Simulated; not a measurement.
# Zn3Cd2O5 (Imm2) at 2 levels of theory

One geometry, relaxed with PBE; plane waves with PAW potentials, scalar-relativistic. No spin polarisation. Gaps are the least over mesh and band path; pressure is positive in compression.

```cif
data_structure
_symmetry_space_group_name_H-M 'Imm2'
_symmetry_Int_Tables_number 44
_cell_length_a 3.3826
_cell_length_b 17.3530
_cell_length_c 4.7453
_cell_angle_alpha 90.000
_cell_angle_beta 90.000
_cell_angle_gamma 90.000
_cell_volume 278.54
loop_
_atom_site_label
_atom_site_type_symbol
_atom_site_symmetry_multiplicity
_atom_site_Wyckoff_symbol
_atom_site_fract_x
_atom_site_fract_y
_atom_site_fract_z
_atom_site_occupancy
Zn1 Zn 4 d 0.50000 0.40861 0.37679 1
Zn2 Zn 2 b 0.50000 0.00000 0.37680 1
Cd1 Cd 4 d 0.50000 0.19497 0.38551 1
O1 O 4 d 0.50000 0.30967 0.58565 1
O2 O 4 d 0.00000 0.41078 0.14490 1
O3 O 2 a 0.00000 0.00000 0.14102 1
```

```
level  cutoff (eV)    k mesh  gap (eV)  pressure (GPa)
  PBE          420  14×14×14      0.12             0.0
```

What comes out on the same cell with r2SCAN?

```csv
level,cutoff (eV),k mesh,gap (eV),pressure (GPa)
r2SCAN,500,14×14×14,0.49,-4.9
```

The cell was found from a structure generator's guess, not taken from experiment.

Wall-clock times with 10 atoms in the input, where recorded: PBE single point, 9.2 min; PBE cell relaxation, 11 min; r2SCAN single point, 16 min. They ran on 4 threads of Intel Xeon at 2.5 GHz (Skylake/Cascade Lake). Each time covers all that its run computed. The hosts were shared with other jobs. The program was a development build.
